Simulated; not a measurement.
All numbers below come from an electronic-structure code, DFT PBE, scalar-relativistic, plane waves, PAW. Settings: cutoff 420 eV, Γ-centred meshes spaced at most about 0.3 Å⁻¹, and about 0.25 Å⁻¹ or finer for metals (2π included), Gaussian smearing. No spin polarisation.

All energies are static (0 K, no zero-point motion).

Two forms of BeB3 were relaxed alike.

1.

Space group P-6m2 (No. 187). a = 3.448 Å, b = 3.448 Å, c = 3.406 Å, α = 90.00°, β = 90.00°, γ = 120.00°
| atom | site | symmetry | x | y | z |
| --- | --- | --- | --- | --- | --- |
| Be | 1b | -6m2 | 0.0000 | 0.0000 | 0.5000 |
| B | 3j | mm2 | 0.8334 | 0.6669 | 0.0000 |

2.

Space group Pm (No. 6). a = 4.728 Å, b = 3.089 Å, c = 5.290 Å, α = 90.00°, β = 99.04°, γ = 90.00°
```tsv
atom	site	symmetry	x	y	z
Be	1b	m	0.1814	0.5000	0.4822
Be	1a	m	0.8162	0.0000	0.9509
B	2c	1	0.4225	0.2528	0.7893
B	1a	m	0.9966	0.0000	0.3107
B	1b	m	0.0860	0.5000	0.8520
B	1b	m	0.9951	0.5000	0.1556
B	1a	m	0.0797	0.0000	0.6701
```

Question: Which would you expect to be lower, and how large is the difference?

Answer: Cell 2 is lower, by 0.38 eV/atom. Cell 1 has space group P-6m2 (No. 187), 8.8 Å³/atom and no gap on its mesh; cell 2 has space group Pm (No. 6), 9.5 Å³/atom and no gap. Counting B atoms around Be (those within 1.25 times the shortest such distance or 1.15 times the sum of covalent radii), cell 1 has Be 6 and cell 2 has Be 8. Cell 1 and cell 2 both hold B–B nets. The lower one is the more open, so pressure narrows the difference. Even the lower one lies +0.20 eV/atom against the reference forms of the elements (uncorrected), so neither is stable at this level. Origin: cell 1, invented; cell 2, invented, then shaken at random and relaxed again.

Cells relaxed within their symmetry can be saddle points.
